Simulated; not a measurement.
LuIn₂SiAu₂: a bulk modulus from differences

It was reached by relaxing an invented guess, and it needn't be the stable form of this composition.

The calculation used DFT PBE, scalar-relativistic, plane waves, PAW. Settings of the last relaxation (6-atom cell): 420 eV, 8×8×4 k points, Gaussian smearing of 0.10 eV, no spin polarisation.

```cif
data_structure
_symmetry_space_group_name_H-M 'P 1'
_symmetry_Int_Tables_number 1
_cell_length_a 4.1382
_cell_length_b 4.1382
_cell_length_c 7.5560
_cell_angle_alpha 90.000
_cell_angle_beta 90.000
_cell_angle_gamma 90.000
_cell_volume 129.40
loop_
_atom_site_label
_atom_site_type_symbol
_atom_site_fract_x
_atom_site_fract_y
_atom_site_fract_z
_atom_site_occupancy
Lu1 Lu 0.50000 0.50000 0.00000 1
In1 In 0.50000 0.00000 0.35705 1
In2 In 0.00000 0.50000 0.64295 1
Si1 Si 0.00000 0.00000 0.00000 1
Au1 Au 0.50000 0.00000 0.72956 1
Au2 Au 0.00000 0.50000 0.27044 1
```

The cell was set to several volumes, with shape and atoms relaxed at each where symmetry leaves them free. Pressure is positive in compression, and energies count from the lowest row. No row has a gap on its mesh.

| row | V (Å³/atom) | P (GPa) | ΔE (meV/atom) |
| --- | --- | --- | --- |
| 1 | 18.978 | 13.28 | 93.6 |
| 2 | 19.625 | 8.96 | 49.0 |
| 3 | 20.272 | ? | ? |
| 4 | 20.919 | 2.45 | 4.8 |
| 5 | 21.566 | 0.00 | 0.0 |
| 6 | 22.213 | -2.04 | 4.2 |
| 7 | 22.860 | -3.66 | 15.7 |
| 8 | 23.723 | -5.36 | 40.3 |

Task: Find B = −V·ΔP/ΔV from rows 4 and 6 and from rows 1 and 2, and from the two its slope B′ and its value B0 at zero pressure.

Result: Rows 4 and 6 give −(20.919 + 22.213)/2 × (-2.04 − (2.45))/(22.213 − 20.919) = 74.8 GPa at a mean pressure of 0.21 GPa. Rows 1 and 2 give −(18.978 + 19.625)/2 × (8.96 − (13.28))/(19.625 − 18.978) = 128.9 GPa at a mean pressure of 11.12 GPa. So B′ = (128.9 − 74.8)/(11.12 − (0.21)) = 4.96 and B0 = 74.8 − 4.96 × (0.21) = 73.8 GPa. A third-order Birch–Murnaghan fit to all the energies gives B0 = 73.4 GPa and B′ = 5.4.

Task: Estimate the pressure and energy of row 3.

Result: From row 5, V0 = 21.566 × (1 + (0.00)/73.8) = 21.566 Å³/atom. Murnaghan's form P = (B0/B′)·[(V0/V)^B′ − 1] gives (73.8/4.96) × [(21.566/20.272)^4.96 − 1] = 5.34 GPa; the computed pressure is 5.39 GPa, so the estimate is off by -0.05 GPa. The work of compression from row 4, with the mean of the two pressures, gives ΔE = 4.8 + (5.34 + 2.45)/2 × (20.919 − 20.272)/160.2 × 1000 = 20.5 meV/atom (1 eV/Å³ = 160.2 GPa); the computed value is 20.3 meV/atom.

Spin–orbit coupling, which can matter for Au, is left out. The cell is a metal run without spin; a magnetic state may lie lower. All volumes keep the k mesh of the relaxed cell. A later test with randomly moved atoms came back to the same energy, though modes that don't fit the test's cell weren't probed.

Wall times with 6 atoms in the input, where recorded: PBE fixed-volume relaxation (7 runs), 40 to 64 s each; PBE cell relaxation (2 runs), 42 s to 2.1 min each. They ran on one thread of AMD EPYC 9R45 (Zen 5). Launch command: `dft run input.yaml --threads 1 --pin off --max-ram 2560MiB --backend cpu --events-out ev --progress --plain --runs-dir out`. This isn't a like-for-like benchmark. The hosts were shared with other jobs. The program was a development build.
